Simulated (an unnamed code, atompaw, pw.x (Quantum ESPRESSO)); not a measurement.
# tungsten: does the PAW (atompaw) potential hold in the solid?

tungsten, PAW, made with atompaw 4.2.0.5 (LDA (PW92), scalar-relativistic). Core [Kr] 4d10 4f14 5s2, reference 5p6 5d4.5 6s1.5 6p0. Waves: 6s (bound): rc 2.95 bohr; 6s channel at 4.45 Ry: rc 2.95 bohr; 5p (bound): rc 2.20 bohr; 6p (bound, empty): rc 2.30 bohr; 5d (bound): rc 2.95 bohr; 5d channel at 0.1 Ry: rc 1.85 bohr. Local part: bessel scheme, radius 2.45 bohr. Core correction: smooth core density matched at 2.25 bohr. Augmentation charge: besselshape compensation charge, radius 2.55 bohr; PAW radius 2.95 bohr; waves and projectors: custom polynom vanderbiltortho.

Atomic tests: cutoffs needed: 21 Ry and 30 Ry (the cutoffs (Ry, on a coarse ladder) from which the occupation-weighted sum of valence levels, in a spherical-Bessel basis at the reference potential, stays within 10 and 1 mRy of its value at 400 Ry); ghost test: no extra level below or beside the all-electron valence levels (s, p, d, f tested) (spherical-Bessel basis up to 400 Ry, 20 bohr box); lowest eigenvalue of the overlap operator: 0.04 (d channel).

Crystal test: fcc W in pw.x 7.5, no spin, 14³ k-points, Fermi–Dirac smearing 0.01 Ry, cutoffs 40/400 Ry. The reference is all-electron LAPW (unnamed code) with the same functional, mesh and smearing; V0 and B0 come from Birch–Murnaghan fits to the pressures at five volumes. Errors are pseudo minus all-electron; Δ is the rms difference of the E(V) curves that follow from these fits, minima aligned, over ±6 % about the mean V0. Mesh and smearing are coarse, so the numbers serve the comparison and aren't converged zero-temperature values; the lattice is a test structure that the element need not adopt.

```csv
V (Å³/atom),P all-electron (GPa),P pseudo (GPa)
14.903,17.87,25.13
15.295,8.51,14.79
15.687,0.24,5.69
16.079,-7.07,-2.37
16.471,-13.52,-9.45
```

All-electron: a0 = 3.975 Å (V0 = 15.70 Å³/atom), B0 = 309.7 GPa.

Pseudopotential: mean pressure error (GPa): +5.55; a0 (Å): 3.997; a0 error (%): +0.55; B0 error (%): +3.1; Δ (meV/atom): 18.1. The largest radius (2.95 bohr) exceeds half the bond length (2.65 bohr), so the spheres overlap, which is one possible source of error among others. This is a poor potential for the solid.

Question: At the middle volume, how do free energy and pressure move when the wave cutoff is lowered (ecutrho held at 400 Ry)?

Answer:

```csv
cutoff (Ry),shift of F (meV/atom),shift of P (GPa)
18,+595.1,-4.64
24,+93.8,-4.01
32,+12.5,+0.22
```

Input at the middle volume:

```
&control
  calculation='scf', prefix='x', pseudo_dir='./', outdir='./tmp', tstress=.true., disk_io='none'
/
&system
  ibrav=0, nat=1, ntyp=1, ecutwfc=40, ecutrho=400, nbnd=14,
  occupations='smearing', smearing='fd', degauss=0.01
/
&electrons
  conv_thr=1e-09, mixing_beta=0.4, electron_maxstep=70
/
ATOMIC_SPECIES
W 1.0 W.UPF
CELL_PARAMETERS angstrom
  0.00000000 1.98687235 1.98687235
  1.98687235 0.00000000 1.98687235
  1.98687235 1.98687235 0.00000000
ATOMIC_POSITIONS crystal
W 0.0000 0.0000 0.0000
K_POINTS automatic
14 14 14 0 0 0
```

```bash
pw.x < W.scf.in > W.scf.out
```

Lines of the output:

```
Message from routine setup:
     using ibrav=0 with symmetry is DISCOURAGED, use correct ibrav instead
     lattice parameter (alat)  =       5.3099  a.u.
     unit-cell volume          =     105.8611 (a.u.)^3
     number of electrons       =        12.00
     number of Kohn-Sham states=           14
     kinetic-energy cutoff     =      40.0000  Ry
     charge density cutoff     =     400.0000  Ry
     scf convergence threshold =      1.0E-09
     Exchange-correlation= SLA PW NOGX NOGC
     number of k points=   104  Fermi-Dirac smearing, width (Ry)=  0.0100
     iteration #  1     ecut=    40.00 Ry     beta= 0.40
     total energy              =    -701.68926156 Ry
     estimated scf accuracy    <       0.03740999 Ry
     iteration #  2     ecut=    40.00 Ry     beta= 0.40
     total energy              =    -701.68358899 Ry
     estimated scf accuracy    <       0.00872315 Ry
     iteration #  3     ecut=    40.00 Ry     beta= 0.40
     total energy              =    -701.68614826 Ry
     estimated scf accuracy    <       0.00106104 Ry
     iteration #  4     ecut=    40.00 Ry     beta= 0.40
     c_bands:  1 eigenvalues not converged
     total energy              =    -701.68638412 Ry
     estimated scf accuracy    <       0.00003589 Ry
     iteration #  5     ecut=    40.00 Ry     beta= 0.40
     c_bands:  1 eigenvalues not converged
     total energy              =    -701.68643633 Ry
     estimated scf accuracy    <       0.00000187 Ry
     iteration #  6     ecut=    40.00 Ry     beta= 0.40
     total energy              =    -701.68643827 Ry
     estimated scf accuracy    <       0.00000011 Ry
     iteration #  7     ecut=    40.00 Ry     beta= 0.40
     total energy              =    -701.68643829 Ry
     estimated scf accuracy    <       0.00000005 Ry
     iteration #  8     ecut=    40.00 Ry     beta= 0.40
     the Fermi energy is    20.5603 ev
!    total energy              =    -701.68643835 Ry
     estimated scf accuracy    <          1.2E-10 Ry
     smearing contrib. (-TS)   =      -0.00501759 Ry
     The total energy is F=E-TS. E is the sum of the following terms:
     one-electron contribution =       4.97119102 Ry
     hartree contribution      =       8.93163954 Ry
     xc contribution           =     -12.53161575 Ry
     ewald contribution        =     -87.92045739 Ry
     one-center paw contrib.   =    -615.13217817 Ry
     convergence has been achieved in   8 iterations
          total   stress  (Ry/bohr**3)                   (kbar)     P=       56.94
     Message from routine punch:
     Nothing written, as per user request (disk_io='none')
```

The run at the middle volume (104 k-points, 8 iterations) took about 28 s on one core of a shared host (Intel(R) Xeon(R) Platinum 8175M CPU @ 2.50GHz, 96 threads, 755 GiB, load 36).
